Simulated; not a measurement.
**ThAs2 (UAs2-type structure)**

Level of theory: DFT, PBE, scalar-relativistic, no spin polarisation; plane waves to 420 eV with PAW datasets, Γ-centred 8×8×4 mesh, 0.05 eV Gaussian smearing; PAW files: the program's generated set soft_2.

```
CELL_PARAMETERS angstrom
4.12770 0.00000 0.00000
0.00000 4.12770 0.00000
0.00000 0.00000 8.52722
ATOMIC_POSITIONS crystal
Th 0.50000 0.00000 0.28088
Th 0.00000 0.50000 0.71912
As 0.50000 0.00000 0.63941
As 0.00000 0.50000 0.36059
As 0.00000 0.00000 0.00000
As 0.50000 0.50000 0.00000
```

The start was a prototype's sites filled with these elements; the Crystallography Open Database holds the compound in this structure.

```json
{
  "Space group": "P4/nmm (No. 129)",
  "Volume": "24.21 Å³/atom",
  "Band gap": "zero (metallic)",
  "Bader charges": "Th 1.81; As -1.24, -0.57 e",
  "f electrons (orthogonalised atomic orbitals)": "Th 0.62",
  "Pressure derivative B0′": "4.3"
}
```

Q: Estimate the bulk modulus (Birch–Murnaghan) at this level of theory (PBE).

A: 90 GPa.

Q: What does PBE give for the density of states at the Fermi level?

A: 0.35 states/(eV·atom).

Q: What does PBE give for the formation energy from the elements (0 K, uncorrected)?

A: -1.04 eV/atom.

**The experiment.** The Crystallography Open Database holds a cell as deposited of tetragonal ThAs2 (space group P4/nmm), temperature not stated (1985): a, c = 4.086, 8.575 Å, 23.86 Å³/atom.

**Against experiment.** PBE gives 4.128, 8.527 Å and 24.21 Å³/atom, +1.5 % in volume (+0.5 % in length) from the database's cell. The axes miss by +1.0 %, −0.6 %, so errors cancel in the volume. PBE usually overestimates volumes by a few per cent.

No spin–orbit coupling, a notable omission for heavy elements.

Wall times with 6 atoms in the input, where recorded: PBE fixed-volume relaxation (7 runs), 17 to 19 s each; PBE single point, 26 s. They ran on 4 threads of Intel Xeon Platinum 8488C (Sapphire Rapids). Launch command: `dft run input.yaml --threads 4 --pin off --max-ram 8192MiB --backend cpu --events-out ev --progress --plain --runs-dir out`. Each time covers all that its run computed. The hosts were shared, and the program was a development build.
